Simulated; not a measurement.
**Notes on CdAu**

```
CELL_PARAMETERS angstrom
3.85858 0.00000 0.00000
0.00000 3.85858 0.00000
0.00000 0.00000 12.17892
ATOMIC_POSITIONS crystal
Au 0.00000 0.00000 0.00000
Au 0.50000 0.00000 0.50000
Au 0.50000 0.50000 0.00000
Au 0.00000 0.50000 0.50000
Cd 0.25000 0.25000 0.15300
Cd 0.25000 0.25000 0.65300
Cd 0.75000 0.75000 0.34700
Cd 0.75000 0.75000 0.84700
```

Method: PBE, no spin polarisation; PAW, plane waves to 420 eV, 9×9×3 Γ-centred mesh, fermi-dirac occupations (width 0.1 eV), atoms fixed.

Q: Is it stable against the elements?

A: 1.03 eV an atom against the elements' usual phases (free molecules for gases, crystals otherwise, with no correction for O₂ or N₂), so at this geometry it isn't bound against them. Relaxing would lower it.

Q: Give the Bader charges.

A: Bader charges in e: Cd +0.26, Au -0.26. In the mean Cd gives up most and Au takes most.

Q: Where is the largest force?

A: The largest is on Cd5 (and as large on other atoms): 9.16 eV/Å, components (0.00, 0.00, 9.16). It makes 144° with the line to a nearest neighbour, Au1 at 2.31 Å, pointing away from it.

Q: What does the stress say?

A: The pressure is 29.8 GPa (compression positive), so with the atoms held at these fractions the cell would first expand; the forces are large, so a full relaxation may end otherwise. The principal stresses 16.8, 16.8, 55.7 GPa differ, so its shape would change too.

Q: Is there a gap?

A: It is a metal, with about 2.2 states/eV a cell as the mean within 0.25 eV of the Fermi level.

Q: Describe some of the short contacts.

A: Au–Cd at 2.31 Å: least valence density 0.74 e/Å³ and ELF 0.21 there. These are pseudo-fields; inside the PAW spheres they differ from the all-electron ones.

Origin: a known structure type with other elements, at an estimated volume, so it need not be a known compound. Caveats: atoms or cell far from equilibrium.

The run behind this (8 atoms in its input) took 2.6 min (wall time) on one thread (processor not recorded). The program was a development build.
